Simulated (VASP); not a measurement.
TiSe:

```
Ti Se
1.0
     0.00000    3.10300    3.10300
     3.10300    0.00000    3.10300
     6.20601    6.20601    0.00000
Ti Se
2 2
Direct
  0.00000 0.00000 0.00000
  0.00000 0.00000 0.50000
  0.25000 0.25000 0.12500
  0.25000 0.25000 0.62500
```

The cell comes from a database or a generator and needn't be the stable form of this composition.

Base run:

```yaml
Program: VASP 6.6.1
Functional: PBEsol
Potentials_or_basis: VASP PAW PBE potentials, release 64 (Ti_sv, Se)
Cutoff: 520 eV
k_mesh: 5 × 5 × 5
Occupations: gaussian, width 0.05 eV
Spin: collinear spin, antiferromagnetic start
Starting_moments: "[1.0, -1.0, 0.0, 0.0] μB"
Hubbard_terms: Ti d U = 4 eV
```

Its results: band gap on the k mesh 1.24 eV; pressure -2.0 GPa; net moment 0.00 μB per cell; site moments Ti +1.68, -1.68; Se -0.02, +0.02 μB.

Question: The run is repeated on the same cell with these changes: hubbard terms from Ti d U = 4 eV to Ti d U = 2 eV; further incar settings from ALGO = Fast; EDIFF = 1e-06 to ALGO = Normal; EDIFF = 1e-06. What comes out?

Answer: Band gap on the k mesh 0.49 eV; pressure -4.2 GPa; net moment 0.00 μB per cell; site moments Ti +1.61, -1.61; Se -0.03, +0.03 μB.

Caveats: the PAW data sets were made with another functional, which shifts forces and pressure a little; an odd mesh through Γ misses points on the zone boundary, where band edges often lie.

Timing: of two timed runs behind this (PBEsol+U single point; inputs of 4 atoms), the shorter took 2.1 min of wall time and the longer 6.2 min, on one MPI rank of AMD EPYC 9R45 (Zen 5). Launch command: `mpirun -np 1 vasp_std > vasp.out`. The hosts were shared with other jobs, which can slow a run.
